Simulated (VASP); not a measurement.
# AlAs in VASP: a PBE single point

What does VASP give for wurtzite AlAs, strained and with displaced atoms, the cell held fixed? Runs: PBE. The results are then set beside those of the unnamed code for the same cell. This is a trial cell built on a prototype, not taken from a measured structure, and it needn't be the compound's ground state.

Program: VASP 6.6.1. PAW datasets, plane waves. The cell comes from a prototype generator: it can be a known phase or a hypothetical one. Spin polarisation is off.

## Step 1: The cell

The symmetry is P1 (No. 1, triclinic); a = 3.971 Å, b = 4.001 Å, c = 6.584 Å, α = 87.9°, β = 88.9°, γ = 62.8° in the conventional setting, 23.25 Å³ an atom. Near Al stand 4 As at 2.41–2.48 Å; near Al stand 4 As at 2.38–2.58 Å; near As stand 4 Al at 2.47–2.58 Å; near As stand 4 Al at 2.38–2.48 Å.

Structure file:

```xyz
4
Lattice="3.9987 -0.1070 0.0748 -2.0920 3.5897 -0.0361 0.1229 0.0025 6.5828" Properties=species:S:1:pos:R:3 pbc="T T T"
Al    0.2591    2.4320    6.3328
Al    1.9567    1.1516    3.3068
As    0.0212    2.4319    2.2181
As    2.2494    1.2204    5.6728
```

## Step 2: PBE at this geometry

INCAR

```
ENCUT = 520.000000
SIGMA = 0.020000
EDIFF = 1.00e-07
GGA = PE
PREC = Accurate
IBRION = -1
ISIF = 2
ISMEAR = -1
NBANDS = 16
NELM = 120
NSW = 0
LASPH = .TRUE.
LCHARG = .TRUE.
LELF = .TRUE.
LWAVE = .FALSE.
LREAL = .FALSE.
```

KPOINTS

```
KPOINTS created by Atomic Simulation Environment
0
Gamma
6 6 4
0 0 0
```

POSCAR

```
Al As
 1.0000000000000000
     3.9986999999999999   -0.1070000000000000    0.0748000000000000
    -2.0920000000000001    3.5897000000000001   -0.0361000000000000
     0.1229000000000000    0.0025000000000000    6.5827999999999998
 Al  As
   2   2
Cartesian
  0.2590784199999999  2.4319521700000002  6.3327705800000000
  1.9567384500000002  1.1516277300000000  3.3068267699999998
  0.0212415900000001  2.4318738100000004  2.2181382199999997
  2.2493863199999997  1.2204347500000001  5.6727907799999997
```

The run uses the recommended PBE PAW datasets (16 valence electrons a neutral cell).

Launch:

```
$ mpirun -np 1 vasp_std
```

Q: Predict the outcome of this session. Wanted: for each run, gap; pressure; largest force; the unnamed code: gap; the unnamed code: pressure; the unnamed code: force.

The runs gave:

```
level  gap (eV)  pressure (GPa)  largest force (eV/Å)  unnamed: gap (eV)  unnamed: pressure (GPa)  unnamed: force (eV/Å)
  PBE     0.61*            0.88                 1.966              0.62                    0.71                 1.959
```

A star marks a gap among the mesh's points alone.

In words: Forces up to 1.97 eV/Å (PBE) show atoms off their equilibrium places at that level. Datasets and cutoffs are each program's own. VASP's cell holds 16 valence electrons and the unnamed code's 36.

Timing: the PBE single point behind this (4 atoms in its input) took 3.2 min (wall time) on one MPI rank of Intel Xeon Platinum 8488C. The host was shared with other jobs.
